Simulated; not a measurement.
## A series in volume per atom on MgTe

Results calculated with an electronic-structure code, not measured. Periodic Kohn-Sham DFT of a crystal at fixed atoms; pressure and stress are positive in compression; the energy is the free energy less that of spherical unpolarised free atoms; site moments are those in the method's own spheres, positive along +z.

Cell of the first row (space group Fm-3m, No. 225):
```
CELL_PARAMETERS angstrom
0.00000 2.92740 2.92740
2.92740 0.00000 2.92740
2.92740 2.92740 0.00000
ATOMIC_POSITIONS crystal
Mg 0.00000 0.00000 0.00000
Te 0.50000 0.50000 0.50000
```

Settings of every row: method frozen-core PAW; functional PBE; relativity scalar; k mesh 11x11x11; filling fermi-dirac; smearing width 0.08 eV; wave cutoff 420 eV; paw set soft_2.

Atom start moment: 0 on all atoms.

Limits: no spin-orbit coupling on heavy atoms; the cell comes from a prototype or a list of computed structures and needn't be the stable phase.

| row | volume per atom (Å³) | pressure (GPa) |
| --- | --- | --- |
| 1 | 25.087 | 3.204 |
| 2 | 26.14 | 0.956 |
| 3 | 26.674 | ? |
| 4 | 27.207 | -0.891 |
| 5 | 28.274 | -2.388 |

Question: what pressure should row 3 give?

Worked fit of pressure. Take u = (V_r/V)^(2/3) − 1 with V_r = 26.674 Å³ an atom, which is twice the finite (Eulerian) strain; such expansions in the strain, on which the Birch-Murnaghan equation of state is built, carry the rest volume and the bulk modulus. The shown rows have u = 0.04174, 0.01357, -0.0131, -0.03809. Least squares give pressure = −0.0171 + 69.346 × u + 187.07 × u² GPa; a straight line predicts inner rows, each left out in turn, worse (root mean square 0.19 against 0.0054 GPa). The rows lie off it by 0.001, -0.002, 0.002, -0.001. The pressure vanishes at u = 0.0002, or V = 26.66 Å³ an atom, and there the bulk modulus at fixed shape and fractions is B = −V dP/dV = (2/3)(1 + u) dP/du = 46.3 GPa. The withheld row has u = 0, so the fit gives −0.0171 + 69.346 × (0) + 187.07 × (0)² = -0.017 GPa.

The calculation gave -0.015 GPa. The fit lies 0.002 GPa (13 % of the value, 0.036 % of the column's range) below it; its largest miss of a shown row is 0.002 GPa.

Run times: 5 timed runs behind this (inputs of 2 atoms) took 2.4 to 11 s of wall time each (median 2.5 s), on one thread (processor not recorded). The program was a development build.
